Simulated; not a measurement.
Elements on the sites of an ideal bcc lattice, at a guessed lattice constant:

```
Al Ta
1.0
     6.52965    0.00000    0.00000
     0.00000    6.52965    0.00000
     0.00000    0.00000    6.52965
Al Ta
8 8
Direct
  0.00000 0.00000 0.00000
  0.50000 0.00000 0.00000
  0.00000 0.50000 0.00000
  0.00000 0.00000 0.50000
  0.25000 0.25000 0.25000
  0.75000 0.25000 0.25000
  0.25000 0.25000 0.75000
  0.25000 0.75000 0.75000
  0.50000 0.50000 0.00000
  0.50000 0.00000 0.50000
  0.00000 0.50000 0.50000
  0.25000 0.75000 0.25000
  0.50000 0.50000 0.50000
  0.75000 0.75000 0.25000
  0.75000 0.25000 0.75000
  0.75000 0.75000 0.75000
```

Cell and atoms were relaxed without symmetry on coarser meshes and computed once more. Computed with DFT PBE, scalar-relativistic, plane waves, PAW.

Plane waves to 420 eV, a k mesh through Γ of 5×6×5 on the computed 16-atom cell and Gaussian smearing (0.10 eV); no spin polarisation.

The relaxation ran on 2×2×2 (shifted) and then 3×4×3 k points with a smearing of 0.1 eV, from sites shaken by 0.02 Å.

Task: What does the relaxation give?

Result: A volume of 17.14 Å³/atom and no gap on the mesh. It lies 0.10 eV/atom below the elements' standard states (static lattices, no corrections for gases). The atoms leave their sites by 0.17 Å (root mean square) and 0.24 Å at most, and the cell stretches by up to 9.8 % at fixed volume.

```yaml
crystal:
  lattice:
    - [6.27752, -0.00297, 0.04976]
    - [-0.00184, 6.12743, -0.01668]
    - [0.04566, -0.01741, 7.12970]
  atoms:
    - { symbol: Al, position: [0.98325, 0.00956, 0.99443] }
    - { symbol: Al, position: [0.51859, 0.01148, 0.02627] }
    - { symbol: Al, position: [0.99640, 0.49225, 0.97334] }
    - { symbol: Al, position: [0.00806, 0.99446, 0.50520] }
    - { symbol: Al, position: [0.23228, 0.25977, 0.24143] }
    - { symbol: Al, position: [0.76857, 0.25995, 0.27197] }
    - { symbol: Al, position: [0.26357, 0.23497, 0.75180] }
    - { symbol: Al, position: [0.26538, 0.76789, 0.77199] }
    - { symbol: Ta, position: [0.50961, 0.49581, 0.00042] }
    - { symbol: Ta, position: [0.47793, 0.99677, 0.47194] }
    - { symbol: Ta, position: [0.01830, 0.50531, 0.52095] }
    - { symbol: Ta, position: [0.23227, 0.74983, 0.22000] }
    - { symbol: Ta, position: [0.48418, 0.50347, 0.49468] }
    - { symbol: Ta, position: [0.76353, 0.73642, 0.25148] }
    - { symbol: Ta, position: [0.73944, 0.23731, 0.74409] }
    - { symbol: Ta, position: [0.74016, 0.75801, 0.74693] }
```

The final mesh leaves forces up to 0.17 eV/Å and stresses up to 0.2 GPa: the relaxation ran on a coarser mesh, so the cell's shape, its bonds and its energy belong partly to that mesh.

Spin-orbit coupling is left out, which matters for the bands of heavy elements.

Cost: 2 runs of about 9.4 core-minutes in all (earlier runs that led there not counted), on Arm Neoverse V1 (shared hosts).